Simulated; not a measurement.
## Is this TaC structure a true minimum?

It comes from a database structure that was distorted and then relaxed.

The calculation used an electronic-structure code, DFT PBE, scalar-relativistic, plane waves, PAW. Settings: cutoff 420 eV, Γ-centred mesh 22×22×22 on the computed 2-atom cell, Gaussian smearing of 0.10 eV; no spin polarisation.

The cell below (2 atoms, space group Fm-3m (No. 225)) is relaxed within its symmetry.

```yaml
crystal:
  lattice:
    - [0.00000, 2.23787, 2.23787]
    - [2.23787, 0.00000, 2.23787]
    - [2.23787, 2.23787, 0.00000]
  atoms:
    - { symbol: Ta, position: [0.00000, 0.00000, 0.00000] }
    - { symbol: C, position: [0.50000, 0.50000, 0.50000] }
```

For the test a repeat of it with 8 atoms (edges 3.16, 5.48, 5.48 Å) was strained at random (σ = 1.5 % a component), the atoms were moved at random (σ = 0.05 Å), and all was relaxed again on a coarse 8×4×4 mesh (in the run’s order of axes) with 0.20 eV smearing, with no symmetry imposed.

Spin–orbit coupling, which can matter for Ta, is left out. The cell is a metal run without spin; a magnetic state may lie lower.

Question: What happens?

Answer: It returns, within 1 meV/atom of the unmoved cell on that mesh and with the same symmetry when read at 0.1 Å. No instability shows in this cell; modes of other wave vectors, which need another repeat, aren't tested.

Wall time of the runs, where recorded: PBE single point (8 atoms), 8.6 s; PBE cell relaxation (2 runs, 2 to 8 atoms), 27 s to 2.1 min each. They ran on one thread of Intel Xeon Platinum 8259CL (Skylake/Cascade Lake). Each time covers all that its run computed. The hosts were shared, and the program was a development build.
